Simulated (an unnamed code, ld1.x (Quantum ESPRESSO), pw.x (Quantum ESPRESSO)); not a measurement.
**From atom to crystal: RRKJ potential for Be**

ld1.x (Quantum ESPRESSO) 7.5 input, shortened:

```
 &input
   title='Be', zed=4., rel=1, dft='PBE', iswitch=3,
   config='[He] 2s2 2p0 3d-2'
 /
 &inputp
   pseudotype=2, tm=.false., lloc=2,
   nlcc=.false.
 /
3
2S  1  0   2.00   0.00  2.30  2.30  0.0
2P  2  1   0.00   0.00  4.20  4.20  0.0
3D  3  2  -2.00   0.45  4.20  4.20  0.0
 &test
   configts(1)='2s2 2p0'
 /
```

Crystal test: fcc Be in pw.x 7.5, no spin, 18³ k-points, Fermi–Dirac smearing 0.01 Ry, cutoffs 35/140 Ry. The reference is all-electron LAPW (unnamed code) with the same functional, mesh and smearing; V0 and B0 come from Birch–Murnaghan fits to the pressures at five volumes. Errors are pseudo minus all-electron; Δ is the rms difference of the E(V) curves that follow from these fits, minima aligned, over ±6 % about the mean V0. Mesh and smearing are coarse, so the numbers serve the comparison and aren't converged zero-temperature values; the lattice is a test structure that the element need not adopt.

| V (Å³/atom) | P all-electron (GPa) | P pseudo (GPa) |
| --- | --- | --- |
| 7.518 | 6.22 | -78.83 |
| 7.716 | 2.75 | -76.82 |
| 7.914 | -0.36 | -74.78 |
| 8.112 | -3.15 | -72.73 |
| 8.310 | -5.65 | -70.69 |

All-electron: a0 = 3.160 Å (V0 = 7.89 Å³/atom), B0 = 119.0 GPa.

Pseudopotential: mean pressure error (GPa): -74.73. The pressure does not cross zero within the volumes sampled, so no fit is given. The largest radius (4.20 bohr) exceeds half the bond length (2.11 bohr), so the spheres overlap, which is one possible source of error among others. This is a poor potential for the solid. The pseudo pressure rises with volume over the whole range, a mechanical instability.

Question: At the middle volume, how do free energy and pressure move when the wave cutoff is lowered (ecutrho kept at four times it)?

Answer:

```json
{"cutoff (Ry)": "16", "shift of F (meV/atom)": "+4.2", "shift of P (GPa)": "-0.51"}
{"cutoff (Ry)": "21", "shift of F (meV/atom)": "+0.5", "shift of P (GPa)": "-0.03"}
{"cutoff (Ry)": "28", "shift of F (meV/atom)": "+0.3", "shift of P (GPa)": "-0.01"}
```

Input at the middle volume:

```
&control
  calculation='scf', prefix='x', pseudo_dir='./', outdir='./tmp', tstress=.true., disk_io='low'
/
&system
  ibrav=0, nat=1, ntyp=1, ecutwfc=35, ecutrho=140, nbnd=8,
  occupations='smearing', smearing='fd', degauss=0.01
/
&electrons
  conv_thr=1e-09, mixing_beta=0.4, electron_maxstep=70
/
ATOMIC_SPECIES
Be 1.0 Be.UPF
CELL_PARAMETERS angstrom
  0.00000000 1.58169236 1.58169236
  1.58169236 0.00000000 1.58169236
  1.58169236 1.58169236 0.00000000
ATOMIC_POSITIONS crystal
Be 0.0000 0.0000 0.0000
K_POINTS automatic
18 18 18 0 0 0
```

```bash
pw.x < Be.scf.in > Be.scf.out
```

Lines of the output:

```
Message from routine setup:
     using ibrav=0 with symmetry is DISCOURAGED, use correct ibrav instead
     lattice parameter (alat)  =       4.2270  a.u.
     unit-cell volume          =      53.4063 (a.u.)^3
     number of electrons       =         2.00
     number of Kohn-Sham states=            8
     kinetic-energy cutoff     =      35.0000  Ry
     charge density cutoff     =     140.0000  Ry
     scf convergence threshold =      1.0E-09
     Exchange-correlation= PBE
     number of k points=   195  Fermi-Dirac smearing, width (Ry)=  0.0100
     iteration #  1     ecut=    35.00 Ry     beta= 0.40
     total energy              =      -2.35515790 Ry
     estimated scf accuracy    <       0.00516437 Ry
     iteration #  2     ecut=    35.00 Ry     beta= 0.40
     total energy              =      -2.35645114 Ry
     estimated scf accuracy    <       0.00187077 Ry
     iteration #  3     ecut=    35.00 Ry     beta= 0.40
     total energy              =      -2.35650312 Ry
     estimated scf accuracy    <       0.00000117 Ry
     iteration #  4     ecut=    35.00 Ry     beta= 0.40
     c_bands:  1 eigenvalues not converged
     total energy              =      -2.35650338 Ry
     estimated scf accuracy    <       0.00000038 Ry
     iteration #  5     ecut=    35.00 Ry     beta= 0.40
     total energy              =      -2.35650338 Ry
     estimated scf accuracy    <          4.5E-09 Ry
     iteration #  6     ecut=    35.00 Ry     beta= 0.40
     the Fermi energy is     7.7249 ev
!    total energy              =      -2.35650338 Ry
     estimated scf accuracy    <          1.2E-10 Ry
     smearing contrib. (-TS)   =      -0.00033991 Ry
     The total energy is F=E-TS. E is the sum of the following terms:
     one-electron contribution =       1.88946242 Ry
     hartree contribution      =       0.01060030 Ry
     xc contribution           =      -1.18836719 Ry
     ewald contribution        =      -3.06785900 Ry
     convergence has been achieved in   6 iterations
          total   stress  (Ry/bohr**3)                   (kbar)     P=     -747.79
```

The run at the middle volume (195 k-points, 6 iterations) took about 3.9 s on one core of a shared host (Intel(R) Xeon(R) Processor @ 2.60GHz, 24 threads, 32 GiB, load 10).
